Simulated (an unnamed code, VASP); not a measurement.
## Cross-check of Nb between VASP and the unnamed code

Wanted: the spread between two codes on one cell, functional and k mesh. The cell is taken from a series of runs on this material, whose earlier steps may have relaxed, scaled, displaced or heated it; both programs get it as it stands.

Calculated with the unnamed code; plane waves, with VASP 6.6.1 beside it; PBEsol.

It derives from a form of Nb that is not the one taken at ambient conditions.

## (1) The starting structure

The cell holds 5 atoms: 5 Nb. Cell: a = 3.265 Å, b = 3.265 Å, c = 37.000 Å, α = 90.0°, β = 90.0°, γ = 90.0°. It derives from Nb. Vacuum lies along c.

## (2) the unnamed code: zone-centre phonons, PBEsol

The unnamed code runs on its PAW soft_1 files.

Second derivatives magnify differences that forces hide, and they need a tight electronic threshold.

Input file input.yaml:

```yaml
crystal:
  lattice:
    - [3.2651692228, 0.0, 0.0]
    - [0.0, 3.2651692228, 0.0]
    - [0.0, 0.0, 36.9999728]
  atoms:
    - { symbol: Nb, position: [0.0, 0.0, 0.1816683482] }
    - { symbol: Nb, position: [0.5, 0.5, 0.2197975636] }
    - { symbol: Nb, position: [0.0, 0.0, 0.2648650596] }
    - { symbol: Nb, position: [0.5, 0.5, 0.3099325556] }
    - { symbol: Nb, position: [0.0, 0.0, 0.348061771] }
  periodic: [true, true, false]
kpoints:
  mp_grid: { grid: [12, 12, 1] }
hamiltonian:
  xc: pbesol
  pseudopotentials: { kind: paw, paw: { folder: soft_1 }, xc_functional: pbe }
scf:
  occupations: { method: methfessel_paxton, width: 0.2 }
output:
  eigenvalues: true
phonons:
  method: dfpt
```

Run with:

```console
dft run input.yaml --threads 4 --pin off --max-ram 16384MiB --backend cpu --events-out ev --progress --plain --runs-dir out
```

Numbers of over 12 decimals in the logs are rounded to 6 here.

The log of the run:

```text
Warning: crystal.symmetry: narrowed to the stabiliser of the run's FFT grids — unitary ops 16 → 8. A phonons.method: dfpt run fills in the rows of the dynamical matrix that it does not solve by its symmetry operations, which is exact only for operations that map its FFT grids onto themselves: filled in by any other, the frequencies could depend on the order in which like atoms are typed, or, by more than the grids' own error, on where the crystal sits among the grids' points. Excluded: 8 operations. The run can therefore solve more perturbations, solve them on more k-points, or both, and cost more. [rest of the remark cut]
Engine: dft, aarch64-unknown-linux-gnu
Pseudopotentials: kind: paw
Pseudopotential: Nb, paw, valence charge 13, recommended cutoff 420 eV (normal), soft_1/Nb.paw
Functional definition: PBEsol
  exchange = pbesol_x
  correlation = pbesol_c
Crystal: 5 atoms, lattice volume = 394.469 Å³
Basis set: ecut = 420 eV, 7795 PW (Γ), exchange–correlation on 48×48×500 points (8 copies of the dense FFT grid, shifted against one another)
Bands: 39, of which v1, the nominal top of the filled ones, is band 33 counted from 1 (32 counted from 0)
Symmetry: 16 space group operations
k-points: 49 of 144 (irreducible under 2 space group operations, time reversal used)
Non-local potential: Nb, projectors of the file, l = 0: 3, l = 1: 2, l = 2: 2, l = 3: 1
PAW form: soft (Blöchl's): semilocal exchange-correlation on the pseudo side does not see the compensation charge
PAW frozen core: Nb, regenerated for the run's functional, and the local potential with it (the file was generated under x = pbe(κ = 0.804, μ = 0.219515), c = pbe(β = 0.066725))
PAW one-centre angular grid: Nb, 590 points (default); XC on 64 Gauss nodes
Initial density: superposition of atomic densities (neutral atoms: chi_scale 0, normalization atom)
Initial wavefunctions: pseudopotential atomic-orbital guess
Functional: x = pbesol(κ = 0.804, μ = 0.123457), c = pbesol(β = 0.046)
SCF iter   1: F=—  HF=-22480.317400 eV  |F-HF|=—  |Δ(HF+E_count)|=         —  Δρ=4.75e-2  dr2=5.52e1  ethr=3.10e-3  ⟨swp⟩=11.6  Hψ=12866  notcnv=0
preconditioner: auto → LDOS  [metal: Δε(μ)=0.036 eV  Ē_g=4.033 eV  σ=0.200 eV  W_gap=0.15  n_scr=50 (ndim 8)  ℏωp=9.3 eV  f_vac=0.708  D(μ)=2.61/eV (n_scr^D=12)  β→1.0]
SCF iter   2: F=—  HF=-22491.976924 eV  |F-HF|=—  |Δ(HF+E_count)|=    1.17e1  S|Δr|=    0.00e0  Δρ=1.01e-1  dr2=5.22e2  ethr=3.10e-3  ⟨swp⟩=11.8  Hψ=23918  notcnv=0  recentre
automatic band count: the SCF goes on with 45 bands, as 39 were too few: they end inside the smearing window of the response
SCF iter   3: F=—  HF=-22475.901462 eV  |F-HF|=—  |Δ(HF+E_count)|=    1.61e1  S|Δr|=    0.00e0  Δρ=2.77e-2  dr2=2.45e1  ethr=3.10e-3  ⟨swp⟩=7.8  Hψ=8053  notcnv=0  defer=164
SCF iter   4: F=—  HF=-22474.010202 eV  |F-HF|=—  |Δ(HF+E_count)|=    1.89e0  S|Δr|=    0.00e0  Δρ=3.72e-3  dr2=6.24e-1  ethr=3.10e-3  ⟨swp⟩=5.7  Hψ=5722  notcnv=0  defer=167
SCF iter   5: F=—  HF=-22473.945130 eV  |F-HF|=—  |Δ(HF+E_count)|=   6.51e-2  S|Δr|=    0.00e0  Δρ=1.28e-3  dr2=2.44e-2  ethr=9.60e-4  ⟨swp⟩=2.9  Hψ=3248  notcnv=0  defer=164
SCF iter   6: F=—  HF=-22473.940435 eV  |F-HF|=—  |Δ(HF+E_count)|=   4.70e-3  S|Δr|=    0.00e0  Δρ=6.46e-4  dr2=3.03e-3  ethr=3.76e-5  ⟨swp⟩=3.5  Hψ=4617  notcnv=0  defer=165
SCF iter   7: F=—  HF=-22473.939851 eV  |F-HF|=—  |Δ(HF+E_count)|=   5.84e-4  S|Δr|=    0.00e0  Δρ=1.49e-4  dr2=7.56e-4  ethr=4.67e-6  ⟨swp⟩=3.2  Hψ=4098  notcnv=0  defer=165
SCF iter   8: F=—  HF=-22473.939778 eV  |F-HF|=—  |Δ(HF+E_count)|=   7.22e-5  S|Δr|=    0.00e0  Δρ=4.71e-5  dr2=2.68e-5  ethr=1.16e-6  ⟨swp⟩=3.2  Hψ=3471  notcnv=0  defer=165
SCF iter   9: F=—  HF=-22473.939777 eV  |F-HF|=—  |Δ(HF+E_count)|=   1.64e-6  S|Δr|=    0.00e0  Δρ=2.13e-5  dr2=2.70e-6  ethr=4.12e-8  ⟨swp⟩=3.3  Hψ=4341  notcnv=0  defer=165
SCF iter  10: F=—  HF=-22473.939709 eV  |F-HF|=—  |Δ(HF+E_count)|=   6.75e-5  S|Δr|=    0.00e0  Δρ=6.23e-6  dr2=2.06e-7  ethr=4.15e-9  ⟨swp⟩=3.7  Hψ=4757  notcnv=0  defer=165
SCF iter  11: F=—  HF=-22473.939709 eV  |F-HF|=—  |Δ(HF+E_count)|=   7.31e-8  S|Δr|=    0.00e0  Δρ=2.44e-6  dr2=2.36e-7  ethr=3.16e-10  ⟨swp⟩=3.7  Hψ=4759  notcnv=0  defer=165
SCF iter  12: F=—  HF=-22473.939709 eV  |F-HF|=—  |Δ(HF+E_count)|=   1.22e-9  S|Δr|=    0.00e0  Δρ=5.37e-7  dr2=1.47e-9  ethr=3.16e-10  ⟨swp⟩=1.8  Hψ=2325  notcnv=0  defer=165
SCF iter  13: F=—  HF=-22473.939709 eV  |F-HF|=—  |Δ(HF+E_count)|=   1.61e-8  S|Δr|=    0.00e0  Δρ=2.42e-7  dr2=1.01e-9  ethr=2.26e-12  ⟨swp⟩=4.4  Hψ=5399  notcnv=0  defer=165
SCF iter  14: F=—  HF=-22473.939709 eV  |F-HF|=—  |Δ(HF+E_count)|=   1.83e-9  S|Δr|=    0.00e0  Δρ=6.84e-8  dr2=8.77e-11  ethr=1.55e-12  ⟨swp⟩=3.1  Hψ=3566  notcnv=0  defer=165
SCF iter  15: F=-22473.939709 eV  HF=-22473.939709 eV  |F-HF|=5.09e-10  |Δ(HF+E_count)|=  8.40e-10  S|Δr|=    0.00e0  Δρ=2.10e-8  dr2=7.64e-12  ethr=1.00e-12  ⟨swp⟩=28.0  Hψ=22762  notcnv=0
SCF 1 converged in 15 iterations: F = -22473.939709 eV  dr2 = 7.64e-12
  greatest PAW one-centre occupation: 0.998 electrons in one spin orbital (limit 2), on the Nb atom at site 3 (counted from 0), in its partial waves of l = 0
DFPT response loops at Γ: preconditioner auto → none (partly filled bands, converged f_vac=0.715); β = 0.50; Broyden in place of MSR1
SCF converged after 15 iterations
Stability not checked: this state was not tested for a lower state beside it, because cold or Methfessel-Paxton smearing, or corrected tetrahedra, fill the levels in a way that the test cannot read (fill_not_monotonic; see scf.lower_state_search)
Free energy (F): -22473.939709 eV
Harris-Foulkes:  -22473.939709 eV  (|F-HF|=5.09e-10)
Internal energy: -22473.941053 eV  (E = F + TS)
E sigma→0 (E₀):  -22473.940045 eV
Entropy (-TS):   0.001343 eV (0.269 meV/atom)
Fermi energy:    -3.673185 eV
--- Per-component energies (eV) ---
  E_band       = -1739.872334
  E_kinetic    = 1868.731824
  E_local      = -241651.470671  (includes V_loc(G=0)·N_el)
  E_nonlocal   = 487.417806
  E_hartree    = 119575.487784
  E_xc         = -821.771184
  E_vxc        = -998.593866  (∫ρ·V_xc dr)
  E_paw        = -15133.758327  (= ΣΔE_a)
  E_vpaw       = -596.932327  (= ΣTr[D̂ρ^β])
  E_aug_tail   = 0.000205  (compensation charges beyond the density's cutoff)
  E_ewald      = 113200.477963
  E_core_change = 0.943548  (= ΣΔE_core)
  E_smearing   = 0.001343  (= −TS)
  E_closure    = -0.000000  (closes the sum)
  Σ components = -22473.939709   (vs F -22473.939709, Δ=0.00e0)
--- Band table (eV; the first three rows and the last of 49) ---
  k-point 0: bands = [... 29 lower, -3.4973, -3.4221, -3.4042, -3.4042, -3.1758, -3.1758, -3.0936, -2.7571, ... 8 higher]
  k-point 1: bands = [... 29 lower, -3.7926, -3.7288, -3.4837, -3.3775, -3.2928, -3.0574, -3.0008, -2.7102, ... 8 higher]
  k-point 2: bands = [... 29 lower, -4.1770, -4.0676, -3.7340, -3.6740, -3.2979, -3.2090, -2.6160, -2.3877, ... 8 higher]
  k-point 48: bands = [... 29 lower, -4.6061, -4.6061, -3.5393, -3.5393, -1.3498, -1.3498, -1.3303, -1.2509, ... 8 higher]
  ° read free of the cell's end (the report's vacuum.weakly_bound_levels)
--- Phonons (Γ-DFPT): 10 representative perturbations + reference, on 49 of 144 k-points (Σ response iterations 59) ---
  ASR residual: 2.977e-4 → 0.000e0 eV/Å²; symmetrization residual: 8.249e-5 eV/Å²
  The last average, over the group as it would stand without the narrowing to the FFT grids, took up to 6.820e-5 eV/Å² of the zone centre's force constants
  ASR residual per site (eV/Å²): 1.45e-4 1.54e-4 2.98e-4 1.76e-4 1.33e-4
  Γ frequencies (cm⁻¹): 0.00 0.00 0.00 39.76 39.76 87.96 87.96 115.68 179.46 179.46 201.31 225.50 238.06 245.39 245.39
  non-analytic LO–TO correction: not included (Born effective charges unavailable; polar crystals: no LO–TO splitting at Γ)
```

Elapsed: 6.6 min, on 4 threads of Arm Neoverse V1, shared host; peak memory 2.6 GiB.

The column dr2 measures how far the density is from self-consistency, as an energy; F and HF (Harris–Foulkes) agree once it is small.

## (3) VASP: zone-centre phonons, PBEsol

The same cell, functional, mesh and smearing now go to VASP, with its own data sets.

Lines of VASP's logs that name or quote its potential files are left out.

Input file INCAR:

```
SYSTEM = Nb
PREC = Accurate
ENCUT = 500
EDIFF = 1E-08
NELM = 120
ISMEAR = 1
SIGMA = 0.2
LREAL = .FALSE.
ALGO = Normal
GGA = PS
NBANDS = 40
LASPH = .TRUE.
LORBIT = 11
LWAVE = .FALSE.
LCHARG = .FALSE.
ISIF = 2
IBRION = 8
GGA_COMPAT = .FALSE.
NELMDL = -8
KPAR = 2
```

Input file POSCAR:

```
Nb
1.0
    3.2651692228      0.0000000000      0.0000000000
    0.0000000000      3.2651692228      0.0000000000
    0.0000000000      0.0000000000     36.9999728000
Nb
5
Direct
    0.0000000000      0.0000000000      0.1816683482
    0.5000000000      0.5000000000      0.2197975636
    0.0000000000      0.0000000000      0.2648650596
    0.5000000000      0.5000000000      0.3099325556
    0.0000000000      0.0000000000      0.3480617710
```

Input file KPOINTS:

```
Automatic mesh
0
Gamma
12 12 1
0 0 0
```

The projector-augmented-wave data sets are Nb_sv (PBE family, release 64).

Run with:

```console
mpirun -np 2 vasp_std
```

The log of the run:

```text
[banner, memory and clock lines left out]
running    2 mpi-ranks, on    1 nodes
 distrk:  each k-point on    1 cores,    2 groups
 distr:  one band on    1 cores,    1 groups

 POSCAR found type information on POSCAR Nb
 POSCAR found :  1 types and       5 ions
|                                                                             |
|               ----> ADVICE to this user running VASP <----                  |
|                                                                             |
|     You enforced a specific xc type in the INCAR file but a different       |
|     [... a line on the potential file left out ...]
|     I HOPE YOU KNOW WHAT YOU ARE DOING!                                     |
|                                                                             |

 LDA part: xc-table for (Slater+PW92), standard interpolation
 POSCAR, INCAR and KPOINTS ok, starting setup
 FFT: planning ... GRIDC
 FFT: planning ... GRID_SOFT
 FFT: planning ... GRID
 WAVECAR not read
 entering main loop
       N       E                     dE             d eps       ncg     rms          rms(c)
DAV:   1     0.592898446055E+03    0.59290E+03   -0.35509E+04  3312   0.133E+03
DAV:   2     0.115304178617E+02   -0.58137E+03   -0.56526E+03  2944   0.495E+02
DAV:   3    -0.495935463059E+02   -0.61124E+02   -0.59629E+02  3408   0.102E+02
DAV:   4    -0.571771975674E+02   -0.75837E+01   -0.74772E+01  3952   0.386E+01
DAV:   5    -0.576675979929E+02   -0.49040E+00   -0.48857E+00  3760   0.876E+00
DAV:   6    -0.576830734255E+02   -0.15475E-01   -0.15413E-01  4032   0.157E+00
DAV:   7    -0.576838366076E+02   -0.76318E-03   -0.76031E-03  3728   0.277E-01
DAV:   8    -0.576838996995E+02   -0.63092E-04   -0.62987E-04  3952   0.694E-02    0.182E+01
DAV:   9    -0.595838561444E+02   -0.19000E+01   -0.67325E+01  3736   0.435E+01    0.168E+01
DAV:  10    -0.563448414844E+02    0.32390E+01   -0.10314E+02  3576   0.420E+01    0.963E+00
DAV:  11    -0.518864182028E+02    0.44584E+01   -0.18806E+01  3656   0.214E+01    0.521E+00
DAV:  12    -0.514457410051E+02    0.44068E+00   -0.29763E+00  3632   0.948E+00    0.311E+00
DAV:  13    -0.513506872709E+02    0.95054E-01   -0.24292E-01  3648   0.323E+00    0.234E+00
DAV:  14    -0.513115323729E+02    0.39155E-01   -0.12523E-01  3488   0.287E+00    0.777E-01
[...]
DAV:  30    -0.512989697074E+02   -0.60600E-06   -0.10650E-08  1904   0.677E-04    0.113E-04
DAV:  31    -0.512989699868E+02   -0.27938E-06   -0.51322E-09  1840   0.551E-04    0.708E-05
DAV:  32    -0.512989701518E+02   -0.16504E-06   -0.42132E-09  1888   0.415E-04    0.782E-05
DAV:  33    -0.512989702506E+02   -0.98757E-07   -0.17179E-09  1832   0.342E-04    0.608E-05
DAV:  34    -0.512989703125E+02   -0.61901E-07   -0.78174E-10  1832   0.267E-04    0.442E-05
DAV:  35    -0.512989703508E+02   -0.38395E-07   -0.92976E-11  1816   0.246E-04    0.353E-05
DAV:  36    -0.512989703668E+02   -0.15932E-07    0.24350E-10  1840   0.156E-04    0.212E-05
DAV:  37    -0.512989703698E+02   -0.29986E-08    0.46548E-10  1784   0.129E-04
   1 F= -.51298970E+02 E0= -.51299354E+02  d E =0.115168E-02
 Linear response reoptimize wavefunctions to high precision
DAV:   1    -0.512989703763E+02   -0.65193E-08    0.63048E-10  1808   0.908E-05
DAV:   2    -0.512989703762E+02    0.58208E-10    0.71977E-10  1784   0.755E-05
 Linear response DOF=           6
 Linear response progress:
  Degree of freedom:   1/  6
       N       E                     dE             d eps       ncg     rms          rms(c)
[...]
RMM:  24    -0.455402537964E+00    0.52277E-06   -0.33329E-07  8694   0.549E-04    0.721E-05
RMM:  25    -0.455402681841E+00   -0.14388E-06   -0.25850E-07  8433   0.473E-04    0.674E-05
RMM:  26    -0.455402726099E+00   -0.44258E-07   -0.25196E-07  9278   0.433E-04    0.712E-05
RMM:  27    -0.455402739325E+00   -0.13226E-07   -0.21430E-07  9514   0.404E-04    0.748E-05
 first order change of Fermi-energy   0.52011E-02
 force on displaced ion       2 direction 1 :  -9.995   0.000   0.007
 Linear response progress:
  Degree of freedom:   4/  6
       N       E                     dE             d eps       ncg     rms          rms(c)
RMM:   1    -0.710909339917E+00   -0.71091E+00    0.60514E+00  2487   0.203E+01
RMM:   2    -0.621193272450E+00    0.89716E-01   -0.54306E-01  3416   0.347E+00    0.314E-01
RMM:   3    -0.637317502959E+00   -0.16124E-01   -0.29654E-02  4066   0.946E-01    0.510E-01
RMM:   4    -0.628553735942E+00    0.87638E-02   -0.16879E-02  4636   0.479E-01    0.264E-01
RMM:   5    -0.626381870822E+00    0.21719E-02   -0.64157E-03  4897   0.280E-01    0.156E-01
RMM:   6    -0.625628777528E+00    0.75309E-03   -0.14931E-03  4618   0.186E-01    0.412E-02
RMM:   7    -0.625577221771E+00    0.51556E-04   -0.80625E-04  5594   0.881E-02    0.193E-02
RMM:   8    -0.625469726516E+00    0.10750E-03   -0.20238E-04  5582   0.453E-02    0.136E-02
RMM:   9    -0.625403241004E+00    0.66486E-04   -0.10200E-04  5848   0.245E-02    0.856E-03
RMM:  10    -0.625344492840E+00    0.58748E-04   -0.55051E-05  5648   0.168E-02    0.214E-03
RMM:  11    -0.625340327893E+00    0.41649E-05   -0.27833E-05  5788   0.101E-02    0.133E-03
RMM:  12    -0.625346813086E+00   -0.64852E-05   -0.16490E-05  5510   0.660E-03    0.783E-04
RMM:  13    -0.625347931731E+00   -0.11186E-05   -0.10884E-05  5742   0.486E-03    0.615E-04
RMM:  14    -0.625352927962E+00   -0.49962E-05   -0.84479E-06  5943   0.325E-03    0.259E-04
[...]
RMM:  30    -0.625361010013E+00   -0.18627E-06   -0.77418E-08  5522   0.380E-04    0.166E-05
RMM:  31    -0.625361190980E+00   -0.18097E-06   -0.42048E-07  5542   0.364E-04    0.113E-05
RMM:  32    -0.625361301342E+00   -0.11036E-06   -0.37658E-07  5531   0.345E-04    0.815E-06
RMM:  33    -0.625361313464E+00   -0.12122E-07   -0.37531E-07  5576   0.328E-04    0.584E-06
RMM:  34    -0.625361379929E+00   -0.66465E-07   -0.46768E-07  5377   0.321E-04    0.390E-06
RMM:  35    -0.625361426543E+00   -0.46614E-07   -0.28598E-07  5590   0.312E-04    0.472E-06
RMM:  36    -0.625361442801E+00   -0.16258E-07   -0.49134E-07  5730   0.304E-04    0.352E-06
RMM:  37    -0.625361427304E+00    0.15496E-07   -0.18477E-08  5614   0.297E-04    0.404E-06
 first order change of Fermi-energy  -0.32912E-01
 force on displaced ion       2 direction 3 :   0.000   0.000 -12.762
 Linear response progress:
  Degree of freedom:   5/  6
       N       E                     dE             d eps       ncg     rms          rms(c)
RMM:   1    -0.541482432589E+00   -0.54148E+00    0.56860E+00  4467   0.175E+01
RMM:   2    -0.456255821690E+00    0.85227E-01   -0.50627E-01  5966   0.291E+00    0.225E-01
RMM:   3    -0.459410238674E+00   -0.31544E-02   -0.37088E-02  7393   0.770E-01    0.113E-01
RMM:   4    -0.460149325226E+00   -0.73909E-03   -0.10029E-02  9032   0.284E-01    0.358E-02
RMM:   5    -0.460532651617E+00   -0.38333E-03   -0.26354E-03  8905   0.128E-01    0.243E-02
RMM:   6    -0.460557026160E+00   -0.24375E-04   -0.72540E-04  8855   0.662E-02    0.206E-02
RMM:   7    -0.460499849852E+00    0.57176E-04   -0.34954E-04  8346   0.461E-02    0.553E-03
RMM:   8    -0.460418663351E+00    0.81187E-04   -0.14981E-04  9809   0.254E-02    0.207E-03
RMM:   9    -0.460411878215E+00    0.67851E-05   -0.78549E-05  9459   0.146E-02    0.149E-03
RMM:  10    -0.460416121794E+00   -0.42436E-05   -0.40946E-05 10183   0.947E-03    0.108E-03
RMM:  11    -0.460427312450E+00   -0.11191E-04   -0.25758E-05  8674   0.684E-03    0.634E-04
RMM:  12    -0.460446181870E+00   -0.18869E-04   -0.14249E-05  8285   0.570E-03    0.492E-04
RMM:  13    -0.460442898776E+00    0.32831E-05   -0.80362E-06  8186   0.397E-03    0.360E-04
RMM:  14    -0.460446776081E+00   -0.38773E-05   -0.57725E-06  9908   0.274E-03    0.246E-04
RMM:  15    -0.460448392356E+00   -0.16163E-05   -0.37142E-06 10186   0.194E-03    0.231E-04
RMM:  16    -0.460451655821E+00   -0.32635E-05   -0.21405E-06  8003   0.165E-03    0.638E-05
RMM:  17    -0.460452593185E+00   -0.93736E-06   -0.17843E-06  9473   0.123E-03    0.398E-05
RMM:  18    -0.460453265145E+00   -0.67196E-06   -0.10376E-06  9835   0.975E-04    0.237E-05
RMM:  19    -0.460453385713E+00   -0.12057E-06   -0.11390E-06 10465   0.786E-04    0.511E-05
RMM:  20    -0.460453073882E+00    0.31183E-06   -0.44300E-07  8038   0.682E-04    0.107E-04
RMM:  21    -0.460453142034E+00   -0.68152E-07   -0.78560E-07  9207   0.584E-04    0.126E-04
RMM:  22    -0.460453526348E+00   -0.38431E-06   -0.22856E-07  8205   0.541E-04    0.105E-04
RMM:  23    -0.460453800583E+00   -0.27423E-06   -0.46780E-07  8892   0.482E-04    0.100E-04
RMM:  24    -0.460453777608E+00    0.22975E-07   -0.18946E-07  9544   0.423E-04    0.114E-04
 first order change of Fermi-energy   0.32124E-02
 force on displaced ion       3 direction 1 :  -9.023   0.000  -0.000
 Linear response progress:
  Degree of freedom:   6/  6
       N       E                     dE             d eps       ncg     rms          rms(c)
RMM:   1    -0.703874644256E+00   -0.70387E+00    0.59580E+00  2716   0.179E+01
RMM:   2    -0.622150925157E+00    0.81724E-01   -0.48108E-01  3389   0.289E+00    0.248E-01
RMM:   3    -0.626324045284E+00   -0.41731E-02   -0.28253E-02  4007   0.770E-01    0.171E-01
RMM:   4    -0.632278495022E+00   -0.59544E-02   -0.19514E-02  4806   0.370E-01    0.311E-01
RMM:   5    -0.626964033193E+00    0.53145E-02   -0.20142E-03  4079   0.209E-01    0.482E-02
RMM:   6    -0.626966041944E+00   -0.20088E-05   -0.84685E-04  4897   0.102E-01    0.261E-02
RMM:   7    -0.626906355432E+00    0.59687E-04   -0.24094E-04  5178   0.538E-02    0.260E-02
RMM:   8    -0.626746351519E+00    0.16000E-03   -0.66861E-05  4944   0.340E-02    0.679E-03
RMM:   9    -0.626652338762E+00    0.94013E-04   -0.40274E-05  5733   0.181E-02    0.382E-03
RMM:  10    -0.626628832268E+00    0.23506E-04   -0.10716E-05  5670   0.102E-02    0.175E-03
RMM:  11    -0.626627663818E+00    0.11685E-05   -0.56628E-06  5678   0.656E-03    0.683E-04
RMM:  12    -0.626631759444E+00   -0.40956E-05   -0.37749E-06  5653   0.444E-03    0.431E-04
RMM:  13    -0.626635467360E+00   -0.37079E-05   -0.27462E-06  5645   0.321E-03    0.297E-04
RMM:  14    -0.626640091958E+00   -0.46246E-05   -0.19182E-06  5105   0.255E-03    0.158E-04
[...]
RMM:  25    -0.626645534872E+00   -0.33179E-07   -0.24822E-07  5873   0.513E-04    0.282E-05
RMM:  26    -0.626645534285E+00    0.58764E-09   -0.10276E-07  5635   0.480E-04    0.384E-05
RMM:  27    -0.626645571437E+00   -0.37153E-07   -0.21982E-07  5357   0.456E-04    0.449E-05
RMM:  28    -0.626645583144E+00   -0.11707E-07   -0.88472E-08  5532   0.433E-04    0.529E-05
RMM:  29    -0.626645592492E+00   -0.93477E-08   -0.17488E-07  5454   0.415E-04    0.582E-05
RMM:  30    -0.626645626059E+00   -0.33567E-07   -0.63545E-08  5311   0.399E-04    0.629E-05
RMM:  31    -0.626645629157E+00   -0.30984E-08   -0.13919E-07  5316   0.384E-04    0.683E-05
RMM:  32    -0.626645637439E+00   -0.82815E-08   -0.44249E-08  5482   0.374E-04    0.709E-05
 first order change of Fermi-energy  -0.69571E-04
 force on displaced ion       3 direction 3 :   0.000   0.000 -12.085
 Linear response finished
```

[end of part 1 of 2]

[Lines on the potential files, build, host, timing and source positions are cut from VASP's logs without a mark.]

[Logs are printed without paths, hosts, clocks, repeated set-up lines and the standing remarks that a program may print on its own settings, such as how far it seeks lower states.]

[Hosts, paths, dates, database ids (printed as entryN), source tags and the programs' standing remarks are cut or masked in the printed files.]

[VASP runs that did not converge can be left out without a line of their own.]
